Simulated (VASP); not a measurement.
Runs of VASP 6.6.1 on TePdSe. The cell holds a slab with vacuum, 6 atoms: a = 3.684 Å, b = 3.684 Å, c = 23.630 Å, α = 90.00°, β = 90.00°, γ = 120.00°. The cell was built by a generator and needn't be a form met in nature.

```csv
cell,gap on the mesh (eV),largest force (eV/Å),work function (eV)
"upper layer slid by (0/6, 1/6) of the cell",none,0.30,(a)
as given,none,0.31,4.40
"upper layer slid by (1/6, 2/6) of the cell",none,0.28,-
"upper layer slid by (0/6, 0/6) of the cell",none,0.31,-
```

Alike in all rows: task single point; level PBE+D3(BJ); potentials or basis VASP PAW PBE potentials, release 64 (Pd, Se, Te); no spin polarisation; k mesh 9 × 9 × 1; cutoff (eV) 520; smearing gaussian 0.1 eV.

Problem. Fill in the values left out.

Solution. (a) 4.38.

A k mesh can miss the band edges, and the runs leave out spin-orbit coupling on Pd, Se, Te.

A gap of «none» marks a metal or a gap under the smearing width.

Timing: 4 timed runs behind this (PBE+D3(BJ) single point; inputs of 6 atoms) needed 3 to 6 min of wall time each, on one MPI rank of Intel Xeon Platinum 8259CL (Skylake/Cascade Lake). Launch command: `mpirun -np 1 vasp_std > vasp.out`. The hosts were shared with other jobs, which can slow a run.
